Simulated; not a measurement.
CrB-type ZrNi

Method: PBE, scalar-relativistic; collinear spin; PAW, 420 eV, 10×10×10 k-mesh, Gaussian smearing of 0.05 eV; PAW files: the program's generated set soft_2.

```xyz
4
Lattice="1.6466 -5.0083 0.0000 1.6466 5.0083 0.0000 0.0000 0.0000 4.0743" Properties=species:S:1:pos:R:3 pbc="T T T"
Zr    1.6466   -3.6187    1.0186
Zr    1.6466    3.6187    3.0558
Ni    1.6466   -0.8342    1.0186
Ni    1.6466    0.8342    3.0558
```

The start was a prototype's sites filled with these elements; the Crystallography Open Database holds the compound in this structure.

Magnetic state: non-magnetic, site spin moments none.

Cell and atoms are those of this level's equilibrium.

Path: Γ–Y–C0 | Σ0–Γ–Z–A0 | E0–T–Y | Γ–S–R–Z–T, with Γ = (0.000, 0.000, 0.000), Y = (-0.500, 0.500, 0.000), C0 = (-0.277, 0.723, 0.000), Σ0 = (0.277, 0.277, 0.000), Z = (0.000, 0.000, 0.500), A0 = (0.277, 0.277, 0.500), E0 = (-0.277, 0.723, 0.500), T = (-0.500, 0.500, 0.500), S = (0.000, 0.500, 0.000), R = (0.000, 0.500, 0.500) in reciprocal vectors of the calculation's cell.

Question: Is it a metal or an insulator, and if it has a gap, where are the band edges on this path?

Answer: A metal: bands cross the Fermi level.

Bands as a text map, energy in eV from the Fermi level (dashes), each leg drawn with the same width, + spin up, o spin down, # both:
```
  5.57 |           ####       #       ##              #### #       #    
  5.14 |  #     ###  ##                 #   ##         #  ##        #   
  4.71 |           ##        #           ####         # ### #        ###
  4.29 |#######   #   ####### #   ####         #######   ### #          
  3.86 |#   ####         #########    #      ###### ###### #  #######   
  3.43 |##############  #####     ####    ### ###### #### ####       ###
  3.00 |  #     ###  #####   #   #    ## # ####   ###    #    #         
  2.57 |## #### # ###### ###  # #      ##    #######    #      ##  ##   
  2.14 |########## ###  ########        ################         ##  ###
  1.71 |  #            #    ##         #  ##  #      #  ##           ###
  1.29 |###################  ##       #     ##########    #        ##   
  0.86 |         #     ##  ## ######## ######       ############### ####
  0.43 |######### ####  ###############      #######  ###  # #######    
  0.00 |##-----#-####-##-####-#---------------#--##-#####---#-----------
 -0.43 |  #######    #  #      #######       # ##  #     ### ######     
 -0.86 |          #####      #        #   #####     #######        #####
 -1.29 |         #######      #    ### ###           ########           
 -1.71 |################################################################
 -2.14 |##########    ################################  ################
 -2.57 |## #############################################################
 -3.00 |  ##############    ###  #####   # ######   ######## ###        
 -3.43 |######### ########### ###     ### ###################   ########
 -3.86 |#######  #      ######        ####### ######       #          ##
 -4.29 |####    # ####   ###  #  #####     # #   ##   ##########    ##  
 -4.71 |    #### #    #        ##           # ###    #          ####    
 -5.14 |        #                            #                          
 -5.57 |     ###       #      #               ###                       
 -6.00 |    #                #                      #                   
        Γ    Y     CΣ     Γ    Z    AE    T     YΓ     S    R    Z     T
```

Run time: 2.1 min on 2 threads of Intel(R) Xeon(R) Platinum 8175M CPU @ 2.50GHz (Skylake/Cascade Lake), on a shared host, peak memory 2 GiB.
